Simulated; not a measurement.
**Step by step: YbBi, relaxation of cell and atoms**

These are results of DFT, PBE, PAW with the program's default frozen-core files, scalar-relativistic, not measurements.

Command: `dft run input.yaml --threads 1 --pin off --max-ram 2048MiB --backend cpu --events-out ev --progress --plain --runs-dir out` The run took about 15 s on 1 thread of a shared machine.

```yaml
crystal:
  lattice:
    - [0.0, 3.2195088072, 3.2195088072]
    - [3.2195088072, 0.0, 3.2195088072]
    - [3.2195088072, 3.2195088072, 0.0]
  atoms:
    - { symbol: Yb, position: [0.0, 0.0, 0.0] }
    - { symbol: Bi, position: [0.5, 0.5, 0.5] }
kpoints:
  mp_grid: { grid: [10, 10, 10] }
scf:
  occupations: { method: fermi_dirac, width: 0.08 }
hamiltonian:
  xc: pbe
  pseudopotentials: { kind: paw }
output:
  forces: true
  stress: true
relax:
  f_tol: 0.005
  max_steps: 80
  cell: {}
```

Semilocal functionals without a Hubbard term describe localised f shells poorly; where the shell is localised, the real material differs.

Spin–orbit coupling is left out, though it moves levels of the heavy atoms by tenths of an eV or more.

The cell is built from the rocksalt type as a first guess.

The cutoff is 420 eV; energies and pressures of the walk include the program's estimate of the Pulay term.

Each frame lists the cell vectors (Å), then Cartesian positions (Å); symmetry keeps all forces zero. Free energies count from the first step, -26192.8914 eV.

The walk took 4 evaluations in all; steps that aren't listed are left out.

Step 1: E = 0.0 meV, P = -0.68 GPa

```
cell 0.0000 3.2195 3.2195 3.2195 0.0000 3.2195 3.2195 3.2195 0.0000
Yb    0.0000    0.0000    0.0000
Bi    3.2195    3.2195    3.2195
```

Question: How does the relaxation end?

Answer: It converges, with a = 6.399 Å, b = 6.399 Å, c = 6.399 Å, α = 90.00°, β = 90.00°, γ = 90.00° (conventional cell, space group Fm-3m). The last solve (on a basis chosen afresh for the final cell, so its energy is not quite comparable) gives E = -2.7 meV, P = 0.00 GPa:
```
cell 0.0000 3.1994 3.1994 3.1994 0.0000 3.1994 3.1994 3.1994 0.0000
Yb    0.0000    0.0000    0.0000
Bi    3.1994    3.1994    3.1994
```
